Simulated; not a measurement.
## TiW₂N₃: computed properties

Computed with an electronic-structure code, DFT PBE, scalar-relativistic, plane waves, PAW.

Settings: cutoff 420 eV, Γ-centred mesh 12×12×14 on the computed 6-atom cell, Gaussian smearing of 0.10 eV; no spin polarisation.

The structure is relaxed at this level of theory with its symmetry kept, and needn't be the ground state of this composition.

```yaml
crystal:
  lattice:
    - [4.97442, 0.00000, 0.00000]
    - [-2.48721, 4.30797, 0.00000]
    - [0.00000, 0.00000, 2.81436]
  atoms:
    - { symbol: Ti, position: [0.00000, 0.00000, 0.50000] }
    - { symbol: W, position: [0.66667, 0.33333, 0.50000] }
    - { symbol: W, position: [0.33333, 0.66667, 0.50000] }
    - { symbol: N, position: [0.66758, 0.00000, 0.00000] }
    - { symbol: N, position: [0.33242, 0.33242, 0.00000] }
    - { symbol: N, position: [0.00000, 0.66758, 0.00000] }
```

Question: Formation energy from the elements' standard states (uncorrected)?

Answer: -0.738 eV/atom.

Question: Kohn–Sham band gap?

Answer: none (metal).

Question: Density of states at the Fermi level?

Answer: 2.6 states/eV per cell.

Question: Orbital (Löwdin) character within 0.5 eV of the Fermi level?

Answer: W 5d 62 %, Ti 3d 25 %, N 2p 9 %.

Question: Bader charge by site (e)?

Answer: Ti (1 in the cell) 1.57, W (2 in the cell) 1.42, N (3 in the cell) -1.47.

Spin-orbit coupling is left out, which matters for the bands of heavy elements.

The cell was found from a structure generator's guess, not taken from experiment. Löwdin shares on free-atom orbitals overweight diffuse shells.

Wall time of the runs with 6 atoms in the input, where recorded: PBE cell relaxation, 9.4 s; PBE single point, 24 s. They ran on 4 threads of Intel Xeon 6975P-C (Granite Rapids). Launch command: `dft run input.yaml --threads 4 --pin off --max-ram 8192MiB --backend cpu --events-out ev --progress --plain --runs-dir out`. This isn't a like-for-like benchmark. The hosts were shared, and the program was a development build.
